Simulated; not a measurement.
# LaF3 (Na3As type): zero-pressure volume and bulk modulus with PBEsol + D3(BJ)

One table from this session's results is given with a row withheld; the runs are named, their logs left out.

Program: an electronic-structure code. Level of theory: DFT PBEsol + D3(BJ), scalar-relativistic, plane waves, PAW. These are calculated values, not measurements.

2 further runs of the same task are left out: 1 that didn't finish, 1 set aside as unsound or not needed. Runs told in other sessions of the task aren't counted.

## The structure to begin with

The structure is hexagonal, space group P6_3/mmc (No. 194). The conventional cell has a = 4.157 Å, b = 4.157 Å, c = 7.322 Å, α = 90.00°, β = 90.00°, γ = 120.00°. Around La (site symmetry -6m2) lie 11 F at 2.40 to 2.71 Å. F (site symmetry -6m2) is surrounded by 3 La at 2.40 Å. F (site symmetry 3m) has 4 La at 2.41 to 2.71 Å in its first shell of neighbours.

Coordinates:

```cif
data_structure
_symmetry_space_group_name_H-M 'P6_3/mmc'
_symmetry_Int_Tables_number 194
_cell_length_a 4.1572
_cell_length_b 4.1572
_cell_length_c 7.3216
_cell_angle_alpha 90.000
_cell_angle_beta 90.000
_cell_angle_gamma 120.000
_cell_volume 109.58
loop_
_atom_site_label
_atom_site_type_symbol
_atom_site_symmetry_multiplicity
_atom_site_Wyckoff_symbol
_atom_site_fract_x
_atom_site_fract_y
_atom_site_fract_z
_atom_site_occupancy
La1 La 2 c 0.33333 0.66667 0.25000 1
F1 F 2 b 0.00000 0.00000 0.25000 1
F2 F 4 f 0.33333 0.66667 0.92084 1
```

At PBE, an earlier run found 3.24 GPa for this cell of 13.697 Å³/atom (6×6×4 mesh), mesh gap 5.95 eV. The cell is compressed at this level.

Set-up of the first run:

File input.yaml:

```yaml
crystal:
  lattice:
    - [4.1571754426, 1.0e-10, 0.0]
    - [-2.0785877214, 3.6002195413, 0.0]
    - [0.0, 0.0, 7.3215656028]
  atoms:
    - { symbol: La, position: [0.3333333333, 0.6666666667, 0.25] }
    - { symbol: La, position: [0.6666666667, 0.3333333333, 0.75] }
    - { symbol: F, position: [0.0, 0.0, 0.25] }
    - { symbol: F, position: [0.0, 0.0, 0.75] }
    - { symbol: F, position: [0.3333333333, 0.6666666667, 0.9208397975] }
    - { symbol: F, position: [0.6666666667, 0.3333333333, 0.4208397975] }
    - { symbol: F, position: [0.6666666667, 0.3333333333, 0.0791602025] }
    - { symbol: F, position: [0.3333333333, 0.6666666667, 0.5791602025] }
basis:
  ecutwfc: 420
  ecutrho_ratio: 4
kpoints:
  mp_grid: { grid: [6, 6, 4] }
hamiltonian:
  xc: pbesol
  dispersion: d3bj
scf:
  occupations: { method: gaussian, width: 0.05 }
output:
  forces: true
  stress: true
  eigenvalues: true
relax:
  f_tol: 0.02
  max_steps: 40
  cell: { stress_tol: 0.2, fix: [volume] }
```

Run with:

```console
dft run input.yaml --threads 8 --pin off --max-ram 12288MiB --backend cpu --events-out ev --progress --plain --runs-dir out
```

Among the steps run: At the given cell; Stepping to 13.331 Å³/atom; Stepping to 13.232 Å³/atom; Volume × 0.98 of the new zero; Volume × 1.02 of the new zero; Volume × 0.96 of the new zero; Volume × 1.04 of the new zero.

One of the session's tables, all rows but one given; the rest of the session is left out.

It belongs to the step «Energy and pressure against volume». 

```
volume (Å³/atom)  energy (meV/atom)  pressure (GPa)
          12.703               9.16            5.73
          12.968               2.22            2.71
          13.232               0.00            0.01
          13.497                  ?               ?
          13.761               7.73           -4.53
```

Estimate the missing values for volume (Å³/atom) = 13.497.

Worked estimate for «energy (meV/atom)». A straight line through the neighbours (13.232, 0.00) and (13.761, 7.73) gives 0.00 + (7.73 − 0.00) × (13.497 − 13.232) / (13.761 − 13.232) = 3.87; a parabola fitted to 3 rows on both sides gives 1.84.

As computed: energy (meV/atom): 2.03; pressure (GPa): -2.39. In «energy (meV/atom)» the line misses by +1.84 and the parabola by -0.19.

Timing: 8 of the runs behind this (inputs of 8 atoms) took 1.8 to 3.3 s of wall time each (median 3.2 s), on 8 threads of Arm Neoverse V2. Of these: PBE fixed-volume relaxation, 3.3 s. The hosts were shared, so the times are rough. The program was a development build.
